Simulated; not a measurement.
# Co: one cell under several functionals, part 2 of 2

Aim: hold the geometry of Co and change the functional (LDA, PBEsol, r²SCAN), with LAPW and PAW, to see how pressure and electronic structure move.

Several functionals; a cell built from a prototype (hcp type), not taken from measurement. Earlier steps stand in the parts before.

**6. r²SCAN, LAPW**

The input, input.yaml:

```yaml
crystal:
  lattice:
    - [2.4953926951, 0.0, 0.0]
    - [-1.2476963476, 2.1610734664, 0.0]
    - [0.0, 0.0, 4.0317541369]
  atoms:
    - { symbol: Co, position: [0.3333333333, 0.6666666667, 0.25], spin: 2.0 }
    - { symbol: Co, position: [0.6666666667, 0.3333333333, 0.75], spin: 2.0 }
magnetization:
  spin_polarized: true
kpoints:
  mp_grid: { grid: [17, 17, 9] }
  band_path:
    path:
      - [0.0, 0.0, 0.0]
      - [0.5, 0.0, 0.0]
      - [0.3333333333, 0.3333333333, 0.0]
      - [0.0, 0.0, 0.0]
      - [0.0, 0.0, 0.5]
      - [0.5, 0.0, 0.5]
      - [0.3333333333, 0.3333333333, 0.5]
      - [0.0, 0.0, 0.5]
      - [0.5, 0.0, 0.5]
    npoints: 5
scf:
  occupations: { method: fermi_dirac, width: 0.05 }
hamiltonian:
  xc: r2scan
  pseudopotentials: { kind: all_electron, lapw: { basis_error: 0.00025 } }
output:
  forces: true
  stress: true
  eigenvalues: true
```

Log, shortened:

```text
LAPW: plane waves up to 9.722 Å⁻¹, error target 2.5e-4 eV per atom; small_component_spin mean_spin; Co in spheres of 1.239 Å, 17 of its electrons in bands, Dirac shells []
[...]
Pseudopotentials: kind: all_electron
Pseudopotential: Co, LAPW, valence charge 17, Koelling and Harmon's equation, gaussian nucleus
Functional definition: r2SCAN
[...]
Crystal: 2 atoms, lattice volume = 21.742 Å³
Basis set: ecut = 360.136923978035 eV, 313 PW (Γ), exchange–correlation at level 3
Bands: 23, of which v1, the nominal top of the filled ones, is band 17 counted from 1 (16 counted from 0)
Symmetry: 24 space group operations
Space group: P63/mmc (ITA 194), of the structure as read, at distance tolerance 2.8e-5 Å
Magnetic group: BNS 194.263 (UNI 1493), of the structure as read, at distance tolerance 2.8e-5 Å
k-points: 165 of 2601
[...]
Starting moments: Σ|m| = 4 μB on 2 of 2 sites
[...]
SCF converged after 11 iterations
Magnetization: 3.5215 μB (18.7607 up, 15.2393 down)
Absolute magnetization: 4.1759 μB (∫|ρ↑−ρ↓|)
Spin contamination: 0.1437 ħ² per cell (⟨S²⟩ above its minimum at these occupations)
Per-site moments (μB) at R_I (Å): [(1.8580400653424025, 1.238892826250919), (1.8580400653424025, 1.238892826250919)]
Free energy (F): -75848.136335 eV
[...]
E sigma→0 (E₀):  -75848.129140 eV
Entropy (-TS):   -0.014391 eV (-7.195 meV/atom)
Fermi energy:    19.094637 eV
[...]
--- Forces (eV/Å), atoms counted from 1 ---
  atom   1  Co     0.00000000     0.00000000     0.00000000
  atom   2  Co    -0.00000000    -0.00000000    -0.00000000
[...]
--- Stress (GPa, compression-positive) ---
       -5.795786      -0.000000       0.000000
       -0.000000      -5.795786       0.000000
        0.000000       0.000000      -3.405175
  P = ⅓ Tr σ = -4.9989 GPa (-49.989 kbar)
--- Band table (eV; the first three rows and the last of 330) ---
[... band rows left out ...]
[...]
```

Wall time 2.6 min (1 thread, shared host).

Read from it: pressure -5.00 GPa; no gap; spin moments Co1 1.86 μB.

**7. r²SCAN, PAW**

input.yaml: that of step 6 with these lines changed.

```diff
@@ -28,3 +28,3 @@
   xc: r2scan
-  pseudopotentials: { kind: all_electron, lapw: { basis_error: 0.00025 } }
+  pseudopotentials: { kind: paw }
 output:
@@ -33 +33,2 @@
   eigenvalues: true
+  efg: { contact_densities: true }
```

Log:

```text
[... 2 set-up lines as earlier in the session ...]
Pseudopotential: Co, paw, valence charge 17, recommended cutoff 500 eV (meta_gga)
[... 1 set-up line as earlier in the session ...]
  parameter k0 = 0.174
  parameter k1 = 0.065
  parameter a1 = 4.9479
  exchange = r2scan_x(k0 = k0, k1 = k1, a1 = a1)
  correlation = r2scan_c
Crystal: 2 atoms, lattice volume = 21.742 Å³
Basis set: ecut = 500 eV, 549 PW (Γ), exchange–correlation on 80×80×120 points (64 copies of the dense FFT grid, shifted against one another)
Bands: 23, of which v1, the nominal top of the filled ones, is band 17 counted from 1 (16 counted from 0)
[... 2 set-up lines as earlier in the session ...]
Magnetic group: BNS 194.263 (UNI 1493), of the structure as read, at distance tolerance 2.8e-5 Å
k-points: 165 of 2601
[... 2 set-up lines as earlier in the session ...]
PAW frozen core: Co, regenerated for the run's functional (the file was generated under x = pbe(κ = 0.804, μ = 0.2195149727645171), c = pbe(β = 0.06672455060314922))
PAW one-centre angular grid: Co, 590 points (default); XC on 160 Gauss nodes
[... 1 set-up line as earlier in the session ...]
Starting moments: Σ|m| = 4 μB on 2 of 2 sites
[... 1 set-up line as earlier in the session ...]
Functional: x = r2scan, c = r2scan; τ floored in thin density (d = 2e-4 eV/Å³)
SCF iter   1: F=—  HF=-10262.125189 eV  |F-HF|=—  |Δ(HF+E_count)|=         —  Δρ=1.04e-1 (↑1.61e-2 ↓1.04e-1)  dr2=1.84e0  dr2_τ=1.68e-2  dr2_m=4.08e-1  M=3.826 μB ∫|m|=4.050 μB  β_m=1.00  ethr=3.10e-3  ⟨swp⟩=5.5  Hψ=28941  notcnv=0
Mixer restart at iter 1: flushing history
preconditioner: auto → none  [metal: Δε(μ)=0.001 eV  Ē_g=9.722 eV  σ=0.050 eV  W_gap=0.00  n_scr=8 (ndim 8)  ℏωp=33.8 eV  f_vac=0.000  D(μ)=1.63/eV (n_scr^D=22)  sad-step TF]
SCF iter   2: F=—  HF=-10261.789296 eV  |F-HF|=—  |Δ(HF+E_count)|=   3.36e-1  Δρ=2.52e-2 (↑8.46e-3 ↓2.52e-2)  dr2=1.32e-1  dr2_τ=1.63e-2  dr2_m=3.27e-2  M=3.757 μB ∫|m|=4.217 μB  β_m=1.00  ethr=3.10e-3  ⟨swp⟩=2.3  Hψ=13785  notcnv=0  defer=267  κ⁻¹=1.0e0(r=1)
SCF iter   3: F=—  HF=-10262.339817 eV  |F-HF|=—  |Δ(HF+E_count)|=         —  Δρ=8.47e-3 (↑8.47e-3 ↓6.04e-3)  dr2=1.18e-2  dr2_τ=6.98e-4  dr2_m=9.04e-4  M=3.730 μB ∫|m|=4.311 μB  β_m=1.00  ethr=3.88e-4  ⟨swp⟩=2.1  Hψ=11045  notcnv=0  defer=267
Mixer restart at iter 3: flushing history
SCF iter   4: F=—  HF=-10262.624234 eV  |F-HF|=—  |Δ(HF+E_count)|=   2.84e-1  Δρ=7.21e-3 (↑5.24e-3 ↓7.21e-3)  dr2=1.07e-2  dr2_τ=4.03e-4  dr2_m=3.59e-4  M=3.698 μB ∫|m|=4.300 μB  β_m=1.00  ethr=3.48e-5  ⟨swp⟩=2.7  Hψ=15012  notcnv=0  defer=251  κ⁻¹=1.0e0(r=1)
SCF iter   5: F=—  HF=-10262.746122 eV  |F-HF|=—  |Δ(HF+E_count)|=   1.22e-1  Δρ=6.85e-3 (↑4.00e-3 ↓6.85e-3)  dr2=9.32e-3  dr2_τ=3.23e-4  dr2_m=6.02e-4  M=3.676 μB ∫|m|=4.287 μB  β_m=1.00  ethr=3.16e-5  ⟨swp⟩=2.1  Hψ=11854  notcnv=0  defer=238  κ⁻¹=2.5e-2(r=2)
SCF iter   6: F=—  HF=-10263.013404 eV  |F-HF|=—  |Δ(HF+E_count)|=   2.67e-1  Δρ=2.00e-3 (↑2.00e-3 ↓1.98e-3)  dr2=2.39e-3  dr2_τ=1.23e-5  dr2_m=6.15e-6  M=3.582 μB ∫|m|=4.221 μB  β_m=1.00  ethr=2.74e-5  ⟨swp⟩=2.5  Hψ=15591  notcnv=0  defer=236  κ⁻¹=1.3e-3(r=3)
SCF iter   7: F=—  HF=-10263.035950 eV  |F-HF|=—  |Δ(HF+E_count)|=   2.25e-2  Δρ=1.54e-3 (↑1.04e-3 ↓1.54e-3)  dr2=1.03e-3  dr2_τ=5.27e-6  dr2_m=1.83e-5  M=3.558 μB ∫|m|=4.201 μB  β_m=1.00  ethr=7.02e-6  ⟨swp⟩=2.3  Hψ=13479  notcnv=0  defer=209  κ⁻¹=1.3e-3(r=4)
SCF iter   8: F=—  HF=-10263.048784 eV  |F-HF|=—  |Δ(HF+E_count)|=   1.28e-2  Δρ=2.57e-4 (↑2.57e-4 ↓1.33e-4)  dr2=1.02e-5  dr2_τ=3.68e-7  dr2_m=1.36e-6  M=3.525 μB ∫|m|=4.172 μB  β_m=1.00  ethr=3.02e-6  ⟨swp⟩=2.0  Hψ=15004  notcnv=0  defer=209  κ⁻¹=4.8e-4(r=5)
SCF iter   9: F=—  HF=-10263.048449 eV  |F-HF|=—  |Δ(HF+E_count)|=   3.35e-4  Δρ=3.46e-4 (↑1.19e-4 ↓3.46e-4)  dr2=1.33e-5  dr2_τ=1.25e-7  dr2_m=8.97e-6  M=3.527 μB ∫|m|=4.173 μB  β_m=1.00  ethr=3.01e-8  ⟨swp⟩=2.0  Hψ=13611  notcnv=0  defer=205  κ⁻¹=4.1e-5(r=6)
SCF iter  10: F=—  HF=-10263.049158 eV  |F-HF|=—  |Δ(HF+E_count)|=   7.08e-4  Δρ=8.11e-5 (↑8.11e-5 ↓4.15e-5)  dr2=7.13e-7  dr2_τ=2.05e-8  dr2_m=3.26e-7  M=3.519 μB ∫|m|=4.164 μB  β_m=1.00  ethr=3.01e-8  ⟨swp⟩=2.6  Hψ=14168  notcnv=0  defer=205  κ⁻¹=1.3e-5(r=7)
SCF iter  11: F=—  HF=-10263.049223 eV  |F-HF|=—  |Δ(HF+E_count)|=   6.52e-5  Δρ=8.62e-5 (↑2.29e-5 ↓8.62e-5)  dr2=8.81e-7  dr2_τ=1.01e-8  dr2_m=3.58e-7  M=3.515 μB ∫|m|=4.161 μB  β_m=1.00  ethr=2.10e-9  ⟨swp⟩=2.5  Hψ=14556  notcnv=0  defer=205  κ⁻¹=5.5e-6(r=8)
SCF iter  12: F=—  HF=-10263.049227 eV  |F-HF|=—  |Δ(HF+E_count)|=   4.11e-6  Δρ=1.98e-5 (↑1.79e-5 ↓1.98e-5)  dr2=6.95e-8  dr2_τ=3.63e-9  dr2_m=1.13e-9  M=3.514 μB ∫|m|=4.160 μB  β_m=1.00  ethr=2.10e-9  ⟨swp⟩=2.0  Hψ=12936  notcnv=0  defer=205  κ⁻¹=8.7e-7(r=8)
SCF iter  13: F=—  HF=-10263.049227 eV  |F-HF|=—  |Δ(HF+E_count)|=   2.72e-7  Δρ=1.68e-5 (↑1.68e-5 ↓1.51e-5)  dr2=7.13e-9  dr2_τ=6.69e-10  dr2_m=4.01e-8  M=3.514 μB ∫|m|=4.160 μB  β_m=1.00  ethr=2.04e-10  ⟨swp⟩=2.0  Hψ=11676  notcnv=0  defer=205  κ⁻¹=9.9e-7(r=8)
SCF iter  14: F=—  HF=-10263.049227 eV  |F-HF|=—  |Δ(HF+E_count)|=   4.42e-8  Δρ=5.68e-6 (↑5.68e-6 ↓4.20e-6)  dr2=2.09e-9  dr2_τ=7.59e-11  dr2_m=2.81e-9  M=3.514 μB ∫|m|=4.159 μB  β_m=1.00  ethr=2.10e-11  ⟨swp⟩=3.0  Hψ=15138  notcnv=0  defer=205  κ⁻¹=2.3e-7(r=8)
SCF iter  15: F=—  HF=-10263.049227 eV  |F-HF|=—  |Δ(HF+E_count)|=   3.19e-8  Δρ=4.72e-6 (↑2.08e-6 ↓4.72e-6)  dr2=1.62e-9  dr2_τ=3.64e-11  dr2_m=1.50e-9  M=3.514 μB ∫|m|=4.159 μB  β_m=1.00  ethr=6.15e-12  ⟨swp⟩=2.0  Hψ=13297  notcnv=0  defer=205  κ⁻¹=1.2e-7(r=8)
SCF iter  16: F=-10263.049227 eV  HF=-10263.049227 eV  |F-HF|=2.93e-9  |Δ(HF+E_count)|=   7.02e-8  Δρ=6.08e-6 (↑2.19e-6 ↓6.08e-6)  dr2=8.30e-9  dr2_τ=1.93e-11  dr2_m=8.79e-10  M=3.514 μB ∫|m|=4.159 μB  ethr=4.76e-12  ⟨swp⟩=3.8  Hψ=26063  notcnv=0
SCF 1 converged in 16 iterations: F = -10263.049227 eV  dr2 = 8.30e-9
this state was not tested for a lower state beside it, because the mixer in use, unlike msr1, does not test its closes by its own steps (another_mixer; see scf.mixing.algorithm and scf.lower_state_search)
NSCF: frozen V_eff on 41 k-points
SCF converged after 16 iterations
Magnetization: 3.5141 μB (18.7571 up, 15.2429 down)
Absolute magnetization: 4.1632 μB (∫|ρ↑−ρ↓|, with the PAW one-centre terms)
Spin contamination: 0.1417 ħ² per cell (⟨S²⟩ above its minimum at these occupations)
Per-site moments (μB) at R_I (Å): [(1.8988583118475495, 1.022086596887286), (1.8988583118475495, 1.022086596887286)]
Free energy (F): -10263.049227 eV
Harris-Foulkes:  -10263.049227 eV  (|F-HF|=2.93e-9)
Internal energy: -10263.034851 eV  (E = F + TS)
E sigma→0 (E₀):  -10263.042039 eV
Entropy (-TS):   -0.014376 eV (-7.188 meV/atom)
Fermi energy:    18.708028 eV
--- Per-component energies (eV) ---
  E_band       = -539.988412
  E_kinetic    = 907.730619
  E_local      = -5673.144766  (includes V_loc(G=0)·N_el)
  E_nonlocal   = 911.923293
  E_hartree    = 2378.933414
  E_xc         = -315.189242
  E_vxc        = -459.775167  (∫ρ·V_xc dr)
  E_paw        = -3047.208107  (= ΣΔE_a)
  E_vpaw       = -1014.038348  (= ΣTr[D̂ρ^β])
  E_aug_tail   = 0.000075  (compensation charges beyond the density's cutoff)
  E_vtau       = 29.440000  (kinetic-family band-sum trace: ∫τ·v_τ [+ j·A + Jᵃ·Aᵃ] dr)
  E_ewald      = -5425.489724
  E_core_change = -0.590412  (= ΣΔE_core)
  E_smearing   = -0.014376  (= −TS)
  E_closure    = 0.000000  (closes the sum)
  Σ components = -10263.049227   (vs F -10263.049227, Δ=0.00e0)
--- Forces (eV/Å), atoms counted from 1 ---
  atom   1  Co     0.00000000     0.00000000     0.00000000
  atom   2  Co    -0.00000000    -0.00000000    -0.00000000
  max |Σ_I F_I| component: 1.39e-17 eV/Å
--- Stress (GPa, compression-positive) ---
       -5.874483       0.000000      -0.000000
        0.000000      -5.874483      -0.000000
       -0.000000      -0.000000      -3.579954
  P = ⅓ Tr σ = -5.1096 GPa (-51.096 kbar)
--- PAW observables at the nuclei: V_zz in 10²¹ V/m², potentials from the cell's mean, atoms counted from 1 ---
  atom   1  Co V_zz =    -0.405805   η = 0.0000   by run symmetry: allowed
            electrostatic potential = -3392.950389 V   contact ρ = 114584.877394 e/Å³   contact ρ_s (e/Å³): all electrons -3.173841, valence +1.879657
  atom   2  Co V_zz =    -0.405805   η = 0.0000   by run symmetry: allowed
            electrostatic potential = -3392.950389 V   contact ρ = 114584.877394 e/Å³   contact ρ_s (e/Å³): all electrons -3.173841, valence +1.879657
--- Band table (eV; the first three rows and the last of 330) ---
  k-point 0 ↑: bands = ["-81.6736", "-81.6197", "-43.6151", "-43.3368", "-43.3368", "-43.2913", "-43.2894", "-43.2894", "9.2585", "12.9032", "15.3224", "15.3278", "15.3278", "15.6342", "15.6342", "15.9486", "15.9486", "17.0516", "17.0516", "18.4007", "24.8233", "41.1002", "43.5049"]
  k-point 1 ↑: bands = ["-81.6720", "-81.6214", "-43.6055", "-43.3354", "-43.3354", "-43.3012", "-43.2909", "-43.2909", "9.3876", "12.8907", "15.2910", "15.2910", "15.2914", "15.5998", "15.5998", "16.0294", "16.0294", "17.0453", "17.0453", "17.8398", "25.6233", "41.0623", "43.5447"]
  k-point 2 ↑: bands = ["-81.6674", "-81.6260", "-43.5777", "-43.3313", "-43.3313", "-43.3297", "-43.2950", "-43.2950", "9.7678", "12.8140", "15.2081", "15.2302", "15.2302", "15.5105", "15.5105", "16.2164", "16.2164", "16.7144", "17.0171", "17.0171", "27.4993", "40.5479", "41.6358"]
  k-point 164 ↓: bands = ["-78.5611", "-78.5603", "-40.5562", "-40.5532", "-40.4782", "-40.4591", "-40.3236", "-40.3201", "15.6454", "15.7069", "16.1816", "16.1842", "16.7361", "16.7431", "18.5732", "18.8070", "19.9782", "20.0259", "24.6202", "24.6510", "26.6395", "27.3411", "29.3207"]
```

Wall time 44 s (1 thread, shared host).

Read from it: pressure -5.11 GPa; no gap; spin moments Co1 1.90 μB; Vzz Co1 -0.41 (η = 0.00) (10²¹ V/m²).

**8. Functionals side by side**

| run | pressure (GPa) | moment Co1 (μB) | Vzz Co1 (10²¹ V/m²) | SCF cycles, all passes | time |
| --- | --- | --- | --- | --- | --- |
| LDA, LAPW | -18.43 | 1.63 | – | 8 | 1.7 min |
| LDA, PAW | -18.29 | 1.64 | -0.29 | 10 | 16 s |
| PBEsol, LAPW | -10.17 | 1.67 | – | 8 | 1.8 min |
| PBEsol, PAW | -10.09 | 1.69 | -0.28 | 10 | 17 s |
| r²SCAN, LAPW | -5.00 | 1.86 | – | 11 | 2.6 min |
| r²SCAN, PAW | -5.11 | 1.90 | -0.41 | 16 | 44 s |

**9. What came out**

What follows sums up all 2 parts.

| quantity | value |
| --- | --- |
| pressure, LDA (LAPW) | -18.43 GPa |
| pressure, PBEsol (LAPW) | -10.17 GPa |
| pressure, r²SCAN (LAPW) | -5.00 GPa |

**Reading.** LAPW pressures run LDA (-18.4 GPa) < PBEsol (-10.2 GPa) < r²SCAN (-5.0 GPa); a lower pressure means a smaller equilibrium volume. Over the pairs set side by side here (LDA, PBEsol, r²SCAN), PAW stays within 0.14 GPa of LAPW. Other magnetic orders may lie lower; this is the state that the run reached.
